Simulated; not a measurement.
**Single run: AlTeI$_{2}$**

Run with:

```bash
dft run input.yaml --threads 1 --pin off --max-ram 2560MiB --backend cpu --events-out ev --progress --plain --runs-dir out
```

input.yaml:

```yaml
crystal:
  lattice:
    - [0.0, 4.163147, 0.0]
    - [8.247511, -2.081574, 0.0]
    - [2.128962, 0.0, -7.760873]
  atoms:
    - { symbol: Al, position: [0.00031, 0.00062, 0.7074] }
    - { symbol: Al, position: [0.99969, 0.99938, 0.2926] }
    - { symbol: I, position: [0.12782, 0.25564, 0.9322] }
    - { symbol: I, position: [0.87218, 0.74436, 0.0678] }
    - { symbol: I, position: [0.15473, 0.30946, 0.4143] }
    - { symbol: I, position: [0.84527, 0.69054, 0.5857] }
    - { symbol: Te, position: [0.4977, 0.9954, 0.707] }
    - { symbol: Te, position: [0.5023, 0.0046, 0.293] }
  symmetry: { tolerance: 0.0003 }
kpoints:
  mp_grid: { grid: [6, 6, 4], shift: [0, 0, 0] }
magnetization:
  spin_polarized: false
scf:
  occupations: { method: fermi_dirac, width: 0.05 }
  n_extra_bands: 1
hamiltonian:
  pseudopotentials: { kind: paw }
  xc: pbe
basis:
  ecutwfc: 420
output:
  forces: true
  stress: true
  eigenvalues: true
```

Origin of the cell: a known structure type with other elements, at an estimated volume, so it need not be a known compound.

Output (shortened):

```
scf.n_extra_bands = 1 over 53 filled bands (N_el = 106.0): the run solves 54 bands
Pseudopotentials: kind: paw
Pseudopotential: Al, paw, valence charge 3, recommended cutoff 420 eV (normal), Al.paw
Pseudopotential: I, paw, valence charge 17, recommended cutoff 420 eV (normal), I.paw
Pseudopotential: Te, paw, valence charge 16, recommended cutoff 420 eV (normal), Te.paw
Functional definition: PBE
  exchange = pbe_x(kappa = kappa, mu = beta*pi^2/3)
  correlation = pbe_c(beta = beta)
Crystal: 8 atoms, lattice volume = 266.474 Å³
Basis set: ecut = 420 eV, 5165 PW (Γ), exchange–correlation on 60×120×108 points (8 copies of the dense FFT grid, shifted against one another)
Bands: 54, of which v1, the nominal top of the filled ones, is band 53 counted from 1 (52 counted from 0)
Symmetry: 4 space group operations
[… 8 lines left out …]
Initial density: superposition of atomic densities (neutral atoms: chi_scale 0, normalization atom), corrected by the library's trained network
Functional: x = pbe(κ = 0.804, μ = 0.219515), c = pbe(β = 0.066725)
SCF iter   1: F=—  HF=-45079.281520 eV  Δρ=3.46e-3  dr2=7.66e-2
SCF iter   2: F=—  HF=-45079.275356 eV  Δρ=1.68e-3  dr2=9.80e-3
SCF iter   3: F=—  HF=-45079.274349 eV  Δρ=6.32e-4  dr2=4.01e-3
SCF iter   4: F=—  HF=-45079.273866 eV  Δρ=4.56e-4  dr2=1.28e-3
SCF iter   5: F=—  HF=-45079.273587 eV  Δρ=1.05e-4  dr2=1.37e-4
SCF iter   6: F=—  HF=-45079.273562 eV  Δρ=3.47e-5  dr2=1.13e-5
SCF iter   7: F=—  HF=-45079.273477 eV  Δρ=1.56e-5  dr2=1.89e-6
SCF iter   8: F=—  HF=-45079.273476 eV  Δρ=9.26e-6  dr2=6.80e-7
SCF iter   9: F=—  HF=-45079.273476 eV  Δρ=4.49e-6  dr2=1.48e-7
SCF iter  10: F=-45079.273476 eV  HF=-45079.273476 eV  Δρ=1.70e-6  dr2=1.44e-8
SCF 1 converged in 10 iterations: F = -45079.273476 eV  dr2 = 1.44e-8
SCF converged after 10 iterations
Free energy (F): -45079.273476 eV
Harris-Foulkes:  -45079.273476 eV  (|F-HF|=7.89e-9)
Internal energy: -45079.210851 eV  (E = F + TS)
E sigma→0 (E₀):  -45079.242163 eV
Entropy (-TS):   -0.062626 eV (-7.828 meV/atom)
Fermi energy:    6.265729 eV
--- Per-component energies (eV) ---
  E_band       = -2088.125917
  E_kinetic    = 1184.005251
  E_local      = -11593.112513  (includes V_loc(G=0)·N_el)
  E_nonlocal   = -959.235212
  E_hartree    = 6250.029844
  E_xc         = -847.133651
  E_vxc        = -789.262546  (∫ρ·V_xc dr)
  E_paw        = -29523.908504  (= ΣΔE_a)
  E_vpaw       = -2430.583343  (= ΣTr[D̂ρ^β])
  E_aug_tail   = -0.000400  (compensation charges beyond the density's cutoff)
  E_ewald      = -9589.855666
  E_smearing   = -0.062626  (= −TS)
  Σ components = -45079.273476   (vs F -45079.273476, Δ=0.00e0)
--- Forces (eV/Å), atoms counted from 1 ---
  atom   1  Al     0.651922    -0.000000    -0.814444
  atom   2  Al    -0.651922     0.000000     0.814444
  atom   3  I     -0.142780     0.000000     0.037764
  atom   4  I      0.142780    -0.000000    -0.037764
  atom   5  I     -0.021876     0.000000    -0.086097
  atom   6  I      0.021876    -0.000000     0.086097
  atom   7  Te    -0.163196     0.000000    -0.535263
  atom   8  Te     0.163196    -0.000000     0.535263
  max |Σ_I F_I| component: 0.00e0 eV/Å
--- Stress (GPa, compression-positive) ---
       -0.350349       0.000001      -0.586519
        0.000001      48.154759       0.000000
       -0.586519       0.000000       1.409148
  P = ⅓ Tr σ = 16.4045 GPa (164.045 kbar)
```

Caveats: no spin-orbit coupling, though heavy elements are present.

The run took 35 s on 1 thread of Intel(R) Xeon(R) Platinum 8375C CPU @ 2.90GHz (Ice Lake) (shared host), peak memory 0.85 GiB, from the program's own first density.
